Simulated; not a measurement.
# Relaxing CCl2F2

The calculation used DFT PBE, scalar-relativistic, plane waves, PAW. Cutoff 420 eV, Γ-centred k mesh, Gaussian smearing, no spin polarisation in the final step.

CCl2F2 was placed on the ThCr2Si2 structure type (I4/mmm, No. 139), with C in place of Th, Cl in place of Cr, F in place of Si, at a guessed volume.

```yaml
crystal:
  lattice:
    - [-2.11361, 2.11361, 5.54562]
    - [2.11361, -2.11361, 5.54562]
    - [2.11361, 2.11361, -5.54562]
  atoms:
    - { symbol: C, position: [0.00000, 0.00000, 0.00000] }
    - { symbol: Cl, position: [0.25000, 0.75000, 0.50000] }
    - { symbol: Cl, position: [0.75000, 0.25000, 0.50000] }
    - { symbol: F, position: [0.62600, 0.62600, 0.00000] }
    - { symbol: F, position: [0.37400, 0.37400, 0.00000] }
```

Cell and atoms relax at zero pressure; the relaxation can't lower the symmetry of the start. After a coarse first stage the cell is made exact in the group found at 0.06 Å.

The zero of energy is the elements' standard structures at the same level (Cl₂, F₂ as molecules); no fitted shifts are applied.

(1) Describe the relaxed structure.

(2) What are its volume, energy, density and gap?

Answers

(1) It keeps I4/mmm (No. 139), but not the shape of the type it started on. Conventional cell: a = 3.316 Å, c = 16.389 Å. C has 8 F at 2.63 Å and 4 C at 3.32 Å; Cl has 4 Cl at 2.34 Å; around F lie 1 F at 2.36 Å and 4 C at 2.63 Å.

Space group I4/mmm (No. 139). a = 3.316 Å, b = 3.316 Å, c = 16.389 Å, α = 90.00°, β = 90.00°, γ = 90.00°
```csv
atom,site,symmetry,x,y,z
C,2a,4/mmm,0.0000,0.0000,0.0000
Cl,4d,-4m2,0.5000,0.0000,0.2500
F,4e,4mm,0.5000,0.5000,0.0721
```

(2) The volume per atom is 18.0 Å³. The density is 2.2 g/cm³ and the energy over the elements is 1.38 eV/atom. The gap on the 16×16×16 mesh is 0 eV (a metal).

The final run used a 16×16×16 mesh on its 5-atom cell and 0.10 eV smearing. For metals, differences of a few meV/atom aren't resolved. Weakly bound directions are ill-defined at this level, which has no dispersion term. Symmetry constrained the relaxation, so the result can be a saddle point.

Cost: 3 runs of about 3.5 core-minutes in all, on Arm Neoverse V2 (shared hosts).